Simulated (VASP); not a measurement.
Set up this calculation in VASP 6.6.1, as the native input.

| Property | Result |
| --- | --- |
| Task | work function |
| Functional | LDA |
| Potentials or basis | VASP PAW LDA potentials, release 64 (Na_pv, Cl) |
| Cutoff | 520 eV |
| k mesh | 7 × 7 × 1 |
| Occupations | gaussian, width 0.03 eV |
| Spin | no spin polarisation |
| Dipole correction | yes |
| Further INCAR settings | ALGO = Fast; EDIFF = 1e-06 |

The structure of NaCl lies in POSCAR:

```
NaCl                                    
1.0
    3.8643951500      0.0000000000      0.0000000000
    0.0000000000      3.8643951500      0.0000000000
    0.0000000000      0.0000000000     27.6627000000
  Na              Cl            
     6     6
Direct
     0.0000000000000000    1.0000000000000000    0.2547921300874620
     0.5000000000000000    0.5000000000000000    0.3510821398401363
     0.0000000000000000    1.0000000000000000    0.4507774734065922
     0.5000000000000000    0.5000000000000000    0.5492225265934078
     0.0000000000000000    0.0000000000000000    0.6489178601598639
     0.5000000000000000    0.5000000000000000    0.7452078699125378
     0.5000000000000000    0.5000000000000000    0.2515937794350948
     0.0000000000000000    1.0000000000000000    0.3522065213132862
     0.5000000000000000    0.5000000000000000    0.4504224436579806
     0.0000000000000000    0.0000000000000000    0.5495775563420194
     0.5000000000000000    0.5000000000000000    0.6477934786867138
     0.0000000000000000    0.0000000000000000    0.7484062205649052
```

The cell was built by a generator and needn't be a form met in nature.

The input as run:

INCAR

```
ALGO = Fast
DIPOL = 0.5 0.5 0.500
EDIFF = 1E-6
ENCUT = 520
GGA = CA
IDIPOL = 3
ISIF = 2
ISMEAR = 0
KPAR = 4
LASPH = T
LCHARG = T
LDIPOL = T
LREAL = F
LVACPOTAV = T
LVHAR = T
LWAVE = F
NELM = 100
PREC = Accurate
SIGMA = 0.03
```

KPOINTS

```
k-points
0
Gamma
  7 7 1
```

Potentials or basis: VASP PAW LDA potentials, release 64 (Na_pv, Cl).

Run with:

```console
$ cat potpaw_LDA.64/Na_pv/POTCAR potpaw_LDA.64/Cl/POTCAR > POTCAR
$ mpirun -np 4 vasp_std > vasp.out
```

It gave:

```yaml
Largest_force: 0.006 eV/Å
Band_gap_on_the_k_mesh: 5.03 eV, direct
Ionisation_potential_of_the_upper_face: 6.85 eV
```

It took 2.3 min on 4 MPI ranks on Intel(R) Xeon(R) Platinum 8259CL CPU @ 2.50GHz (Skylake/Cascade Lake), on a shared host, peak memory 0.41 GiB a rank.
